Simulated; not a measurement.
An input:

```yaml
crystal:
  lattice:
    - [0.0, 3.3397551608, 3.3397551608]
    - [3.3397551608, 0.0, 3.3397551608]
    - [3.3397551608, 3.3397551608, 0.0]
  atoms:
    - { symbol: Mg, position: [0.125, 0.125, 0.125] }
    - { symbol: Mg, position: [0.875, 0.875, 0.875] }
hamiltonian:
  xc: rpbe
  pseudopotentials:
    kind: paw
    paw:
      Mg: "pseudopotentials/Mg.paw"
basis:
  ecutwfc: 420
  fft_grid_basis: typed
kpoints:
  mp_grid: { grid: [9, 9, 9], shift: [0, 0, 0] }
magnetization:
  spin_polarized: false
scf:
  occupations: { method: fermi_dirac, width: 0.1 }
  lower_state_search: "off"
output:
  stress: true
  write_density: true
  write_potential: true
  elf: true
  volumetric_format: npy
```

Terminal output

```
Engine: dft, aarch64-unknown-linux-gnu
Pseudopotentials: kind: paw
Pseudopotential: Mg, paw, valence charge 10, recommended cutoff 420 eV (normal) 
Functional definition: RPBE
  parameter kappa = 0.804
  parameter beta = 0.06672455060314922
  exchange = rpbe_x(kappa = kappa, mu = beta*pi^2/3)
  correlation = pbe_c(beta = beta)
Crystal: 2 atoms, lattice volume = 74.503 Å³
Basis set: ecut = 420 eV, 1459 PW (Γ)
Bands: 14, of which v1, the nominal top of the filled ones, is band 10 counted from 1 (9 counted from 0)
Symmetry: 48 space group operations
Space group: Fd-3m (ITA 227), of the structure as read, at distance tolerance 4.2e-5 Å
k-points: 35 of 729
Non-local potential: Mg, projectors of the file, l = 0: 3, l = 1: 2, l = 2: 1
PAW form: soft (Blöchl's): semilocal exchange-correlation on the pseudo side does not see the compensation charge
PAW frozen core: Mg, regenerated for the run's functional, and the local potential with it (the file was generated under x = pbe(κ = 0.804, μ = 0.2195149727645171), c = pbe(β = 0.06672455060314922))
PAW one-centre angular grid: Mg, 110 points (default); XC on 64 Gauss nodes
Initial density: superposition of atomic densities (neutral atoms: chi_scale 0, normalization atom), corrected by the library's trained network
Initial wavefunctions: pseudopotential atomic-orbital guess
Functional: x = rpbe, c = pbe(β = 0.06672455060314922)
SCF iter   1: F=—  HF=-3851.710246 eV  |F-HF|=—  |Δ(HF+E_count)|=         —  Δρ=2.42e-3  dr2=3.46e-3  ethr=1.77e-3  ⟨swp⟩=5.7  Hψ=2583  notcnv=0
SCF iter   2: F=—  HF=-3851.709443 eV  |F-HF|=—  |Δ(HF+E_count)|=   8.02e-4  Δρ=9.52e-4  dr2=1.31e-3  ethr=1.73e-5  ⟨swp⟩=2.1  Hψ=1020  notcnv=0
SCF iter   3: F=—  HF=-3851.709607 eV  |F-HF|=—  |Δ(HF+E_count)|=   1.64e-4  Δρ=5.28e-4  dr2=5.66e-4  ethr=6.55e-6  ⟨swp⟩=1.5  Hψ=508  notcnv=0
SCF iter   4: F=—  HF=-3851.709515 eV  |F-HF|=—  |Δ(HF+E_count)|=   9.16e-5  Δρ=1.62e-4  dr2=1.36e-5  ethr=2.83e-6  ⟨swp⟩=2.0  Hψ=555  notcnv=0
SCF iter   5: F=—  HF=-3851.709568 eV  |F-HF|=—  |Δ(HF+E_count)|=   5.24e-5  Δρ=4.04e-5  dr2=1.92e-6  ethr=6.82e-8  ⟨swp⟩=2.0  Hψ=784  notcnv=0
SCF iter   6: F=—  HF=-3851.709571 eV  |F-HF|=—  |Δ(HF+E_count)|=   3.29e-6  Δρ=1.06e-5  dr2=1.04e-7  ethr=9.62e-9  ⟨swp⟩=2.0  Hψ=572  notcnv=0
SCF iter   7: F=-3851.709571 eV  HF=-3851.709571 eV  |F-HF|=3.58e-9  |Δ(HF+E_count)|=   2.75e-7  Δρ=1.46e-6  dr2=1.36e-9  ethr=5.00e-10  ⟨swp⟩=9.7  Hψ=3349  notcnv=0
SCF 1 converged in 7 iterations: F = -3851.709571 eV  dr2 = 1.36e-9
SCF converged after 7 iterations
Free energy (F): -3851.709571 eV
Harris-Foulkes:  -3851.709571 eV  (|F-HF|=3.58e-9)
Internal energy: -3851.671612 eV  (E = F + TS)
E sigma→0 (E₀):  -3851.690592 eV
Entropy (-TS):   -0.037959 eV (-18.980 meV/atom)
Fermi energy:    2.291286 eV
--- Per-component energies (eV) ---
  E_band       = -785.452830
  E_kinetic    = 146.930496
  E_local      = -3770.284626  (includes V_loc(G=0)·N_el)
  E_nonlocal   = 192.723414
  E_hartree    = 1385.777739
  E_xc         = -54.726783
  E_vxc        = -70.220995  (∫ρ·V_xc dr)
  E_paw        = -590.758295  (= ΣΔE_a)
  E_vpaw       = -56.156565  (= ΣTr[D̂ρ^β])
  E_aug_tail   = -0.000009  (compensation charges beyond the density's cutoff)
  E_ewald      = -1161.282465
  E_core_change = -0.051084  (= ΣΔE_core)
  E_smearing   = -0.037959  (= −TS)
  E_closure    = 0.000000  (closes the sum)
  Σ components = -3851.709571   (vs F -3851.709571, Δ=0.00e0)
--- Stress (GPa, compression-positive) ---
        1.616910      -0.000000       0.000000
        0.000000       1.616910       0.000000
        0.000000       0.000000       1.616910
  P = ⅓ Tr σ = 1.6169 GPa (16.169 kbar)
--- Band table (eV; the first three rows and the last of 35) ---
  k-point 0: bands = ["-74.1970", "-74.1895", "-40.7793", "-40.7793", "-40.7793", "-40.7536", "-40.7536", "-40.7536", "-2.8553", "5.6887", "5.6887", "5.6887", "6.7299", "6.7299"]
  k-point 1: bands = ["-74.1968", "-74.1897", "-40.7796", "-40.7796", "-40.7791", "-40.7539", "-40.7534", "-40.7534", "-2.7366", "4.6015", "5.4475", "5.4475", "6.9541", "7.0667"]
  k-point 2: bands = ["-74.1964", "-74.1902", "-40.7803", "-40.7803", "-40.7786", "-40.7545", "-40.7527", "-40.7527", "-2.3844", "3.0503", "5.1147", "5.1147", "6.8000", "7.3433"]
  k-point 34: bands = ["-74.1938", "-74.1928", "-40.7840", "-40.7835", "-40.7688", "-40.7644", "-40.7496", "-40.7491", "0.0192", "0.8777", "2.0330", "2.5335", "7.2681", "7.3923"]
```

Run time: the RPBE equation of state behind this (2 atoms in its input) needed 1.4 s of wall time on 2 threads (processor not recorded). The program was a development build.
